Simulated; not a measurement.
The calculation used an electronic-structure code, DFT PBE, scalar-relativistic, plane waves, PAW. Each cell gets a short relaxation within its symmetry: 420 eV, a coarse mesh through Γ, smearing of 0.2 eV, at most 16 steps to 0.08 eV/Å and 0.8 GPa. No spin polarisation. Energies are free energies per atom, good to about 0.1 eV/atom between metallic cells, end volumes are rough, and groups of ends are read at 0.1 Å.

Two unrelaxed guesses for Zn2Cd3Se:

A.

```
Zn Cd Se
1.0
     4.66346    0.00000    0.00000
    -2.33173    4.03868    0.00000
     0.00000    0.00000    6.65548
Zn Cd Se
2 3 1
Cartesian
  0.0000 0.0000 4.9900
  0.0000 0.0000 1.6654
  2.4728 0.0000 3.3277
  -1.2364 2.1415 3.3277
  1.0953 1.8972 3.3277
  0.0000 0.0000 0.0000
```

B.

```
Zn Cd Se
1.0
     4.48592    0.00000    0.00000
    -2.24296    3.88492    0.00000
     0.00000    0.00000    8.16853
Zn Cd Se
2 3 1
Direct
  0.00000 0.00000 0.74900
  0.00000 0.00000 0.25100
  0.33333 0.66667 0.00000
  0.66667 0.33333 0.00000
  0.00000 0.00000 0.50000
  0.00000 0.00000 0.00000
```

Question: Does the order of the two change on relaxation?

Answer: As given, B is lower by 1.12 eV/atom. Relaxed, A is lower by 0.33 eV/atom, so the order turns round. A goes from P-62m at 20.9 Å³/atom to P6/mmm at 33.1 Å³/atom and gains 2.71 eV/atom. B goes from P6/mmm at 23.7 Å³/atom to P6/mmm at 48.0 Å³/atom and gains 1.27 eV/atom. The closest pair in A goes from Zn–Se at 1.67 Å to Zn–Se at 2.31 Å. The closest pair in B goes from Zn–Cd at 2.03 Å to Zn–Se at 2.56 Å. At the end: counting Cd or Zn atoms around Se (for each partner element, those within 1.25 times its shortest distance or 1.15 times the sum of covalent radii, where it is the nearest in units of that sum or under 1.3; a plus sign parts groups by distance over the sum of covalent radii), A has Se 2 and B has Se 2+6. The lowest end among all the guesses of this search lies 0.16 eV/atom under the better of the two.

Of two of the runs behind this (PBE cell relaxation; inputs of 6 atoms), the shorter took 67 s of wall time and the longer 90 s, on one thread of AMD EPYC 7R43 (Zen 3). Launch command: `dft run input.yaml --threads 1 --pin off --max-ram 2560MiB --backend cpu --events-out ev --progress --plain --runs-dir out`. The hosts were shared with other jobs. The program was a development build.
